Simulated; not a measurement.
# The perfect (6,0) GaN nanotube, part 2 of 3

Aim: is the (6,0) GaN nanotube a metal or a semiconductor?

DFT PBE, plane waves, PAW; relaxation of a wire's period (the session's first sound run).

So far. Step 2 (Relaxation of atoms and period): The cell's length comes to 5.496 Å with spin left out.

## (3) Bands of the perfect wire

This step: DFT PBE, plane waves, PAW; bands of a perfect wire.

At the relaxed period the bands are computed along the axis; those that cross an energy going forward count the channels that a perfect wire would open there.

File input.yaml:

```yaml
crystal:
  lattice:
    - [12.92, 0.0, 0.0]
    - [0.0, 12.92, 0.0]
    - [0.0, 0.0, 5.495897584]
  atoms:
    - { symbol: Ga, position: [0.262100031, 0.499990354, 0.998151801] }
    - { symbol: Ga, position: [0.381017482, 0.706051415, 0.998145814] }
    - { symbol: Ga, position: [0.381017482, 0.293929292, 0.998145814] }
    - { symbol: Ga, position: [0.618963226, 0.706051415, 0.998145814] }
    - { symbol: Ga, position: [0.618963226, 0.293929292, 0.998145814] }
    - { symbol: Ga, position: [0.737880677, 0.499990354, 0.998151801] }
    - { symbol: "N", position: [0.248461723, 0.499990354, 0.335178854] }
    - { symbol: "N", position: [0.374204574, 0.717857334, 0.335188859] }
    - { symbol: "N", position: [0.374204574, 0.282123374, 0.335188859] }
    - { symbol: "N", position: [0.625776134, 0.717857334, 0.335188859] }
    - { symbol: "N", position: [0.625776134, 0.282123374, 0.335188859] }
    - { symbol: "N", position: [0.751518984, 0.499990354, 0.335178854] }
    - { symbol: Ga, position: [0.293929292, 0.618963226, 0.498145814] }
    - { symbol: Ga, position: [0.293929292, 0.381017482, 0.498145814] }
    - { symbol: Ga, position: [0.499990354, 0.737880677, 0.498151801] }
    - { symbol: Ga, position: [0.499990354, 0.262100031, 0.498151801] }
    - { symbol: Ga, position: [0.706051415, 0.618963226, 0.498145814] }
    - { symbol: Ga, position: [0.706051415, 0.381017482, 0.498145814] }
    - { symbol: "N", position: [0.282123374, 0.625776134, 0.835188859] }
    - { symbol: "N", position: [0.282123374, 0.374204574, 0.835188859] }
    - { symbol: "N", position: [0.499990354, 0.751518984, 0.835178854] }
    - { symbol: "N", position: [0.499990354, 0.248461723, 0.835178854] }
    - { symbol: "N", position: [0.717857334, 0.625776134, 0.835188859] }
    - { symbol: "N", position: [0.717857334, 0.374204574, 0.835188859] }
kpoints:
  mp_grid: { grid: [1, 1, 15] }
  band_path: { path: ["Γ", Z], npoints: 90 }
scf:
  occupations: { method: fermi_dirac, width: 0.05 }
hamiltonian:
  xc: pbe
output:
  dos: { e_range: [-5, 4] }
  write_potential: true
  write_density: true
  volumetric_format: npy
```

Launch:

```bash
dft run input.yaml --threads 4 --pin off --max-ram 16384MiB --backend cpu --events-out ev --progress --plain --runs-dir out
```

Numbers of over 12 decimals in the logs are rounded to 6 here.

Output:

```text
[...]
Crystal: 24 atoms, lattice volume = 917.410 Å³
Basis set: ecut = 420 eV, 17971 PW (Γ)
Bands: 132, of which v1, the nominal top of the filled ones, is band 108 counted from 1 (107 counted from 0)
Symmetry: 8 space group operations
[...]
k-points: 8 of 15 (time reversal used)
[...]
SCF iter   1: F=—  HF=-50003.824120 eV  |F-HF|=—  |Δ(HF+E_count)|=         —  Δρ=1.62e-3  dr2=2.26e-2  ethr=1.77e-3  ⟨swp⟩=6.1  Hψ=4345  notcnv=0  defer=41
[...]
SCF iter   8: F=-50003.845460 eV  HF=-50003.845460 eV  |F-HF|=4.83e-8  |Δ(HF+E_count)|=   1.38e-7  Δρ=2.41e-6  dr2=6.77e-8  ethr=4.63e-11  ⟨swp⟩=12.2  Hψ=3664  notcnv=0
SCF 1 converged in 8 iterations: F = -50003.845460 eV  dr2 = 6.77e-8
[...]
NSCF: frozen V_eff on 91 k-points
WARN: The output density's exchange-correlation potential varies sharply where the density is thin. Do not read a vacuum level from v_tot or v_xc, or from such a field of the output density. On a cell that repeats whose density bears no net charge and no dipole along the vacuum's axis use v_es (v_loc + v_h of the components); under efield.dipole_correction with no amplitude use v_es + v_field, which holds any externa [...]
SCF converged after 8 iterations
Free energy (F): -50003.845460 eV
[...]
Internal energy: -50003.845460 eV  (E = F + TS)
E sigma→0 (E₀):  -50003.845460 eV
Entropy (-TS):   -0.000000 eV (-0.000 meV/atom)
Fermi energy:    -0.105979 eV
[...]
--- Band table (eV; the first three rows and the last of 8) ---
  k-point 0: bands = [... 104 lower, -1.3026, -1.3026, -1.0555, -1.0517, 0.7578, 2.0679, 2.0679, 2.1616, ... 20 higher]
  k-point 1: bands = [... 104 lower, -1.3001, -1.3001, -1.0699, -1.0662, 0.8493, 2.1012, 2.1012, 2.1700, ... 20 higher]
  k-point 2: bands = [... 104 lower, -1.2931, -1.2931, -1.1124, -1.1086, 1.0777, 2.1967, 2.2019, 2.2019, ... 20 higher]
  k-point 7: bands = [... 104 lower, -1.6239, -1.6173, -1.2442, -1.2442, 2.5196, 2.5870, 2.9081, 3.0140, ... 20 higher]
```

Wall time 5.6 min (4 threads of Arm Neoverse V1, shared host); peak memory 6.6 GiB; 22 min of CPU time.

This step gave:

```
band gap : 1.810 eV
```

The electronic bands at the labelled points (eV, zero at the Fermi level; v1 is the highest filled band, c1 the lowest empty one):

| point | v4 | v3 | v2 | v1 | c1 | c2 | c3 | c4 |
| --- | --- | --- | --- | --- | --- | --- | --- | --- |
| Γ | -1.20 | -1.20 | -0.95 | -0.95 | 0.86 | 2.17 | 2.17 | 2.27 |
| halfway | -1.17 | -1.17 | -1.14 | -1.14 | 1.71 | 2.40 | 2.64 | 2.64 |
| Z | -1.57 | -1.57 | -1.14 | -1.14 | 2.69 | 2.69 | 3.04 | 3.04 |

The gap is 1.81 eV, with spin left out.

On this path the gap is direct, 1.81 eV, with the valence top at Γ and the conduction bottom at Γ.

## (4) Strain along the wire, period over the relaxed period 0.96, k-mesh 1×1×12

This step: DFT PBE, plane waves, PAW; relaxation at a fixed period.

The period is set to 0.96 times the relaxed one and the atoms relax within it: strain changes bond lengths and angles, which shifts the bands against each other. Against the first PBE run of this kind, the mesh along the wire has 12 points against 15.

The cell differs from the one that the last finished run ended in (c 5.496 → 5.276 Å).

input.yaml: that of step 3 with these lines changed.

```diff
@@ -4,3 +4,3 @@
     - [0.0, 12.92, 0.0]
-    - [0.0, 0.0, 5.495897584]
+    - [0.0, 0.0, 5.2760616807]
   atoms:
@@ -31,3 +31,3 @@
 kpoints:
-  mp_grid: { grid: [1, 1, 15] }
+  mp_grid: { grid: [1, 1, 12] }
   band_path: { path: ["Γ", Z], npoints: 90 }
@@ -37,6 +37,6 @@
   xc: pbe
+relax:
+  max_steps: 40
+  f_tol: 0.02
 output:
-  dos: { e_range: [-5, 4] }
-  write_potential: true
-  write_density: true
-  volumetric_format: npy
+  stress: true
```

Output:

```text
Warning: output.stress: scf.convergence.dr2_threshold = 1e-7 eV (the SCF's general default) is looser than the 2.4e-9 eV advised for a printed stress (1e-10 eV for each atom of the cell: 24). What an SCF threshold leaves in a stress goes as its square root, and in the free energy as the threshold itself, and one threshold admits the most on a small cell: [figures from the program's tests cut] Every solve of this run  [...]
[...]
Crystal: 24 atoms, lattice volume = 880.714 Å³
Basis set: ecut = 420 eV, 17289 PW (Γ), exchange–correlation on 180×180×72 points (8 copies of the dense FFT grid, shifted against one another)
Bands: 132, of which v1, the nominal top of the filled ones, is band 108 counted from 1 (107 counted from 0)
Symmetry: 8 space group operations
[...]
k-points: 7 of 12 (time reversal used)
[...]
SCF iter   1: F=—  HF=-50002.936778 eV  |F-HF|=—  |Δ(HF+E_count)|=         —  Δρ=1.35e-3  dr2=1.34e-2  ethr=1.77e-3  ⟨swp⟩=6.4  Hψ=3793  notcnv=0  defer=32
[...]
SCF iter   6: F=-50002.961314 eV  HF=-50002.961315 eV  |F-HF|=2.93e-7  |Δ(HF+E_count)|=   4.46e-6  Δρ=7.13e-6  dr2=3.33e-7  ethr=1.56e-9  ⟨swp⟩=2.0  Hψ=2819  notcnv=0
SCF 1 converged in 6 iterations: F = -50002.961314 eV  dr2 = 3.33e-7
[...]
relax step   1: F+E_penalty+E_count = -50002.96131437 eV  Δ(F+E_penalty+E_count) = +0.000e0 eV  max|allowed force component| = 9.356e-1 eV/Å  Δτ_max = 0.0000 Å  (6 SCF iters, dr2 threshold 1.00e-5 eV, accepted)
[...]
SCF iter   5: F=-50003.221489 eV  HF=-50003.221480 eV  |F-HF|=8.19e-6  |Δ(HF+E_count)|=   5.30e-5  Δρ=6.40e-5  dr2=2.11e-5  ethr=2.53e-8  ⟨swp⟩=3.0  Hψ=3955  notcnv=0
SCF 2 converged in 5 iterations: F = -50003.221489 eV  dr2 = 2.11e-5
[...]
relax step   2: F+E_penalty+E_count = -50003.22148863 eV  Δ(F+E_penalty+E_count) = -2.602e-1 eV  max|allowed force component| = 5.803e-1 eV/Å  Δτ_max = 0.0432 Å  (5 SCF iters, dr2 threshold 5.47e-5 eV, accepted)
SCF iter   1: F=—  HF=-50003.397836 eV  |F-HF|=—  |Δ(HF+E_count)|=         —  Δρ=3.41e-3  dr2=1.31e-1  ethr=3.19e-4  ⟨swp⟩=3.9  Hψ=2199  notcnv=0  defer=117
[...]
SCF iter   5: F=-50003.360764 eV  HF=-50003.360762 eV  |F-HF|=1.30e-6  |Δ(HF+E_count)|=   2.30e-5  Δρ=4.39e-5  dr2=1.35e-5  ethr=9.74e-9  ⟨swp⟩=3.0  Hψ=3823  notcnv=0
SCF 3 converged in 5 iterations: F = -50003.360764 eV  dr2 = 1.35e-5
relax step   3: F+E_penalty+E_count = -50003.36076365 eV  Δ(F+E_penalty+E_count) = -1.393e-1 eV  max|allowed force component| = 5.937e-2 eV/Å  Δτ_max = 0.0358 Å  (5 SCF iters, dr2 threshold 2.10e-5 eV, accepted)
SCF iter   1: F=—  HF=-50003.370213 eV  |F-HF|=—  |Δ(HF+E_count)|=         —  Δρ=9.95e-4  dr2=1.64e-2  ethr=5.24e-5  ⟨swp⟩=2.4  Hψ=1861  notcnv=0  defer=123
[...]
SCF iter   7: F=-50003.365387 eV  HF=-50003.365387 eV  |F-HF|=4.32e-9  |Δ(HF+E_count)|=   3.73e-8  Δρ=1.33e-6  dr2=1.77e-8  ethr=4.63e-11  ⟨swp⟩=4.0  Hψ=3200  notcnv=0
SCF 4 converged in 7 iterations: F = -50003.365387 eV  dr2 = 1.77e-8
[...]
relax step   4: F+E_penalty+E_count = -50003.36538716 eV  Δ(F+E_penalty+E_count) = -4.624e-3 eV  max|allowed force component| = 1.709e-2 eV/Å  Δτ_max = 0.0115 Å  (7 SCF iters, accepted)
[...]
the band table was solved once a step of the walk had ended and its energy, with any forces and stress, was formed, with the checks that follow a solve (4596 applications of the Hamiltonian). They found nothing against the state; the energy, forces and stress were not computed again (output.eigenvalues in the input reference)
[...]
SCF converged after 7 iterations
Free energy (F): -50003.365387 eV
[...]
Internal energy: -50003.365387 eV  (E = F + TS)
E sigma→0 (E₀):  -50003.365387 eV
Fermi energy:    0.080945 eV
[...]
--- Forces (eV/Å), atoms counted from 1 ---
  atom   1  Ga    -0.00451310     0.00000000    -0.01706792
  atom   2  Ga    -0.00221970     0.00376469    -0.01704490
  atom   3  Ga    -0.00221970    -0.00376469    -0.01704490
  atom   4  Ga     0.00221970     0.00376469    -0.01704490
  atom   5  Ga     0.00221970    -0.00376469    -0.01704490
  atom   6  Ga     0.00451310     0.00000000    -0.01706792
  atom   7  N      0.01381758     0.00000000     0.01698619
  atom   8  N      0.00678561    -0.01196060     0.01708669
  atom   9  N      0.00678561     0.01196060     0.01708669
  atom  10  N     -0.00678561    -0.01196060     0.01708669
  atom  11  N     -0.00678561     0.01196060     0.01708669
  atom  12  N     -0.01381758     0.00000000     0.01698619
  atom  13  Ga    -0.00376469     0.00221970    -0.01704490
  atom  14  Ga    -0.00376469    -0.00221970    -0.01704490
  atom  15  Ga     0.00000000     0.00451310    -0.01706792
  atom  16  Ga     0.00000000    -0.00451310    -0.01706792
  atom  17  Ga     0.00376469     0.00221970    -0.01704490
  atom  18  Ga     0.00376469    -0.00221970    -0.01704490
  atom  19  N      0.01196060    -0.00678561     0.01708669
  atom  20  N      0.01196060     0.00678561     0.01708669
  atom  21  N      0.00000000    -0.01381758     0.01698619
  atom  22  N      0.00000000     0.01381758     0.01698619
  atom  23  N     -0.01196060    -0.00678561     0.01708669
  atom  24  N     -0.01196060     0.00678561     0.01708669
  max |Σ_I F_I| component: 7.41e-6 eV/Å
--- Stress (GPa, compression-positive) ---
       -0.033529       0.000000      -0.000000
        0.000000      -0.033529       0.000000
       -0.000000       0.000000       4.124629
  P = ⅓ Tr σ = 1.3525 GPa (13.525 kbar)
--- Band table (eV; the first three rows and the last of 7) ---
  k-point 0: bands = [... 104 lower, -1.2518, -0.9506, -0.9462, -0.8857, 1.0050, 2.3430, 2.3430, 2.3758, ... 20 higher]
  k-point 1: bands = [... 104 lower, -1.2465, -1.0568, -0.9729, -0.9685, 1.1443, 2.3731, 2.3942, 2.3942, ... 20 higher]
  k-point 2: bands = [... 104 lower, -1.2319, -1.2319, -1.0390, -1.0346, 1.4611, 2.3810, 2.5498, 2.5498, ... 20 higher]
  k-point 6: bands = [... 104 lower, -1.5916, -1.5916, -1.1690, -1.1690, 2.7520, 2.7520, 3.0661, 3.0661, ... 20 higher]
--- Relaxed structure (4 steps of the walk, 4 accepted, 0 SCFs on fresh bases) ---
  F+E_penalty+E_count = -50003.36538716 eV   max|allowed force component| = 1.709e-2 eV/Å
  atoms:
    - { symbol: Ga, position: [0.258132, 0.499990, 0.993205] }
    - { symbol: Ga, position: [0.379035, 0.709481, 0.993206] }
    - { symbol: Ga, position: [0.379035, 0.290499, 0.993206] }
    - { symbol: Ga, position: [0.620945, 0.709481, 0.993206] }
    - { symbol: Ga, position: [0.620945, 0.290499, 0.993206] }
    - { symbol: Ga, position: [0.741849, 0.499990, 0.993205] }
    - { symbol: N, position: [0.242530, 0.499990, 0.340120] }
    - { symbol: N, position: [0.371233, 0.723005, 0.340132] }
    - { symbol: N, position: [0.371233, 0.276975, 0.340132] }
    - { symbol: N, position: [0.628748, 0.723005, 0.340132] }
    - { symbol: N, position: [0.628748, 0.276975, 0.340132] }
    - { symbol: N, position: [0.757451, 0.499990, 0.340120] }
    - { symbol: Ga, position: [0.290499, 0.620945, 0.493206] }
    - { symbol: Ga, position: [0.290499, 0.379035, 0.493206] }
    - { symbol: Ga, position: [0.499990, 0.741849, 0.493205] }
    - { symbol: Ga, position: [0.499990, 0.258132, 0.493205] }
    - { symbol: Ga, position: [0.709481, 0.620945, 0.493206] }
    - { symbol: Ga, position: [0.709481, 0.379035, 0.493206] }
    - { symbol: N, position: [0.276975, 0.628748, 0.840132] }
    - { symbol: N, position: [0.276975, 0.371233, 0.840132] }
    - { symbol: N, position: [0.499990, 0.757451, 0.840120] }
    - { symbol: N, position: [0.499990, 0.242530, 0.840120] }
    - { symbol: N, position: [0.723005, 0.628748, 0.840132] }
    - { symbol: N, position: [0.723005, 0.371233, 0.840132] }
```

It took 6.2 min on 4 threads; peak memory 6.4 GiB; 25 min of CPU time.

The steps of the relaxation:

```csv
step,energy less that of the first step (eV),largest force component (eV/Å)
1,0.0000,0.9356
2,-0.2602,0.5803
3,-0.3994,0.0594
4,-0.4041,0.0171
```

The run keeps the 8 symmetry operations that it works with, so distortions that break them were not tested.

The atoms that moved most (Å):

| atom | dx | dy | dz | length |
| --- | --- | --- | --- | --- |
| N9 | -0.038 | -0.067 | 0.026 | 0.081 |
| N20 | -0.067 | -0.038 | 0.026 | 0.081 |
| N19 | -0.067 | 0.038 | 0.026 | 0.081 |
| N11 | 0.038 | -0.067 | 0.026 | 0.081 |
| N8 | -0.038 | 0.067 | 0.026 | 0.081 |
| N24 | 0.067 | -0.038 | 0.026 | 0.081 |
| N23 | 0.067 | 0.038 | 0.026 | 0.081 |
| N10 | 0.038 | 0.067 | 0.026 | 0.081 |

Final coordinates:

```xyz
24
Lattice="12.9200 0.0000 0.0000 0.0000 12.9200 0.0000 0.0000 0.0000 5.2761" Properties=species:S:1:pos:R:3
Ga    3.3351    6.4599    5.2402
Ga    4.8971    9.1665    5.2402
Ga    4.8971    3.7533    5.2402
Ga    8.0226    9.1665    5.2402
Ga    8.0226    3.7533    5.2402
Ga    9.5847    6.4599    5.2402
N     3.1335    6.4599    1.7945
N     4.7963    9.3412    1.7946
N     4.7963    3.5785    1.7946
N     8.1234    9.3412    1.7946
N     8.1234    3.5785    1.7946
N     9.7863    6.4599    1.7945
Ga    3.7533    8.0226    2.6022
Ga    3.7533    4.8971    2.6022
Ga    6.4599    9.5847    2.6022
Ga    6.4599    3.3351    2.6022
Ga    9.1665    8.0226    2.6022
Ga    9.1665    4.8971    2.6022
N     3.5785    8.1234    4.4326
N     3.5785    4.7963    4.4326
N     6.4599    9.7863    4.4325
N     6.4599    3.1335    4.4325
N     9.3412    8.1234    4.4326
N     9.3412    4.7963    4.4326
```

Numbers from this step:

| Quantity | Value |
| --- | --- |
| band gap | 1.891 eV |

The electronic bands at the labelled points (eV, zero at the Fermi level; v1 is the highest filled band, c1 the lowest empty one):

```
  point     v4     v3     v2     v1    c1    c2    c3    c4
      Γ  -1.33  -1.03  -1.03  -0.97  0.92  2.26  2.26  2.29
halfway  -1.29  -1.29  -1.23  -1.22  1.75  2.35  2.72  2.72
      Z  -1.67  -1.67  -1.25  -1.25  2.67  2.67  2.99  2.99
```

The gap is 1.89 eV, against 1.81 eV under PBE at the relaxed period.

## (5) Strain along the wire, period over the relaxed period 0.98, k-mesh 1×1×12

The period is set to 0.98 times the relaxed one and the atoms relax within it: strain changes bond lengths and angles, which shifts the bands against each other. Against the first PBE run of this kind, the mesh along the wire has 12 points against 15.

The cell differs from the one that the last finished run ended in (c 5.276 → 5.386 Å).

input.yaml: that of step 4 with these lines changed.

```diff
@@ -4,3 +4,3 @@
     - [0.0, 12.92, 0.0]
-    - [0.0, 0.0, 5.2760616807]
+    - [0.0, 0.0, 5.3859796324]
   atoms:
```

Output:

```text
[...]
Crystal: 24 atoms, lattice volume = 899.062 Å³
Basis set: ecut = 420 eV, 17507 PW (Γ), exchange–correlation on 180×180×80 points (8 copies of the dense FFT grid, shifted against one another)
Bands: 132, of which v1, the nominal top of the filled ones, is band 108 counted from 1 (107 counted from 0)
Symmetry: 8 space group operations
[...]
- { symbol: Ga, position: [0.707659, 0.619893, 0.495835] }
    - { symbol: Ga, position: [0.707659, 0.380088, 0.495835] }
    - { symbol: N, position: [0.279615, 0.627223, 0.837501] }
    - { symbol: N, position: [0.279615, 0.372757, 0.837501] }
    - { symbol: N, position: [0.499990, 0.754405, 0.837491] }
    - { symbol: N, position: [0.499990, 0.245575, 0.837491] }
    - { symbol: N, position: [0.720365, 0.627223, 0.837501] }
    - { symbol: N, position: [0.720365, 0.372757, 0.837501] }
[key lines of the parts left out:]
SCF converged after 6 iterations
Free energy (F): -50003.724019 eV
Fermi energy:    -0.016480 eV
P = ⅓ Tr σ = 0.6970 GPa (6.970 kbar)
```

Run time: 6.3 min. Hardware: 4 threads; peak memory 6.5 GiB; 25 min of CPU time.

Step by step:

```
step  energy less that of the first step (eV)  largest force component (eV/Å)
   1                                   0.0000                          0.3958
   2                                  -0.0563                          0.2513
   3                                  -0.0853                          0.0273
   4                                  -0.0862                          0.0095
```

The run keeps the 8 symmetry operations that it works with, so distortions that break them were not tested.

The atoms that moved most (Å):

```csv
atom,dx,dy,dz,length
N20,-0.032,-0.019,0.012,0.039
N9,-0.019,-0.032,0.012,0.039
N19,-0.032,0.019,0.012,0.039
N11,0.019,-0.032,0.012,0.039
N24,0.032,-0.019,0.012,0.039
N8,-0.019,0.032,0.012,0.039
N23,0.032,0.019,0.012,0.039
N10,0.019,0.032,0.012,0.039
```

The relaxed structure:

```xyz
24
Lattice="12.9200 0.0000 0.0000 0.0000 12.9200 0.0000 0.0000 0.0000 5.3860" Properties=species:S:1:pos:R:3
Ga    3.3622    6.4599    5.3636
Ga    4.9107    9.1430    5.3635
Ga    4.9107    3.7768    5.3635
Ga    8.0090    9.1430    5.3635
Ga    8.0090    3.7768    5.3635
Ga    9.5575    6.4599    5.3636
N     3.1728    6.4599    1.8177
N     4.8160    9.3071    1.8178
N     4.8160    3.6126    1.8178
N     8.1037    9.3071    1.8178
N     8.1037    3.6126    1.8178
N     9.7469    6.4599    1.8177
Ga    3.7768    8.0090    2.6706
Ga    3.7768    4.9107    2.6706
Ga    6.4599    9.5575    2.6706
Ga    6.4599    3.3622    2.6706
Ga    9.1430    8.0090    2.6706
Ga    9.1430    4.9107    2.6706
N     3.6126    8.1037    4.5108
N     3.6126    4.8160    4.5108
N     6.4599    9.7469    4.5107
N     6.4599    3.1728    4.5107
N     9.3071    8.1037    4.5108
N     9.3071    4.8160    4.5108
```

The electronic bands at the labelled points (eV, zero at the Fermi level; v1 is the highest filled band, c1 the lowest empty one):

```csv
point,v4,v3,v2,v1,c1,c2,c3,c4
Γ,-1.26,-1.09,-0.99,-0.99,0.91,2.23,2.23,2.30
halfway,-1.23,-1.23,-1.18,-1.18,1.74,2.39,2.69,2.69
Z,-1.62,-1.62,-1.19,-1.19,2.69,2.69,3.01,3.01
```

The gap is 1.89 eV, against 1.81 eV under PBE at the relaxed period.

(Part 2 of 3 ends here.)

[Logs are printed without paths, hosts, clocks, repeated set-up lines and the standing remarks that a program may print on its own settings, such as how far it seeks lower states.]

[Hosts, paths, dates, database ids (printed as entryN), source tags and the programs' standing remarks are cut or masked in the printed files.]
